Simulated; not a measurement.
System: GdAlPd, a cell derived from the structure in space group 189 by a strain and random displacements, 9 atoms in the cell.

```
Gd Al Pd
1.0
     0.03710    0.00633    4.15098
     7.16699   -0.02088    0.06298
    -3.60157    6.21681   -0.02218
Gd Al Pd
3 3 3
Cartesian
  -0.4625 1.4390 1.0945
  3.1882 0.3235 1.1622
  2.2399 4.0462 1.0581
  4.4163 2.5679 3.1914
  -0.2207 4.0415 3.1653
  -2.7886 5.4406 3.1060
  1.6347 1.8565 3.0912
  1.6957 6.0929 3.2649
  -1.9745 3.9811 1.0811
```

All numbers below come from PBE, plane waves, PAW datasets (generated soft set 1).

Cutoff 420 eV; k-mesh 3×2×2 Γ-centred; Fermi–Dirac smearing of 0.15 eV; starting moments Gd1 7, Gd2 7, Gd3 7 μB; no spin–orbit coupling.

As given, the pressure is 0.54 GPa.

| atom | Fx (eV/Å) | Fy (eV/Å) | Fz (eV/Å) | moment (μB) |
| --- | --- | --- | --- | --- |
| Gd1 | 0.265 | 0.016 | -0.111 | 6.95 |
| Gd2 | -0.289 | 0.367 | -0.252 | 6.94 |
| Gd3 | -0.070 | -0.520 | 0.278 | 6.94 |
| Al4 | -0.230 | -0.308 | 0.144 | 0.00 |
| Al5 | 0.055 | -0.165 | -0.020 | 0.00 |
| Al6 | 0.046 | 0.261 | 0.208 | 0.00 |
| Pd7 | 0.118 | 0.255 | 0.384 | 0.01 |
| Pd8 | -0.122 | -0.015 | -0.447 | 0.01 |
| Pd9 | 0.226 | 0.109 | -0.183 | 0.03 |
Site moments are counted near each atom and needn't add up to the net moment.

(1) The cell is scaled to 98 % of its volume at fixed fractional coordinates. What happens?

Answers

(1) The pressure goes up by 1.893 GPa to 2.435 GPa, a clamped-ion bulk modulus of about 94 GPa at this volume, and the free energy changes by +3.8 meV/atom.

```csv
atom,Fx (eV/Å),Fy (eV/Å),Fz (eV/Å),moment (μB)
Gd1,0.292,-0.002,-0.118,6.94
Gd2,-0.290,0.407,-0.271,6.94
Gd3,-0.103,-0.554,0.297,6.94
Al4,-0.261,-0.349,0.156,0.00
Al5,0.074,-0.175,-0.024,0.00
Al6,0.044,0.286,0.225,0.00
Pd7,0.132,0.279,0.414,0.01
Pd8,-0.131,-0.010,-0.477,0.02
Pd9,0.243,0.118,-0.200,0.03
```
Site moments are counted near each atom and needn't add up to the net moment.

The stress includes the program's correction for the finite plane-wave basis.

The k-mesh is coarse, so these values belong to this mesh and can lie far from the converged ones. With an open f shell the self-consistent state may not be the lowest one.
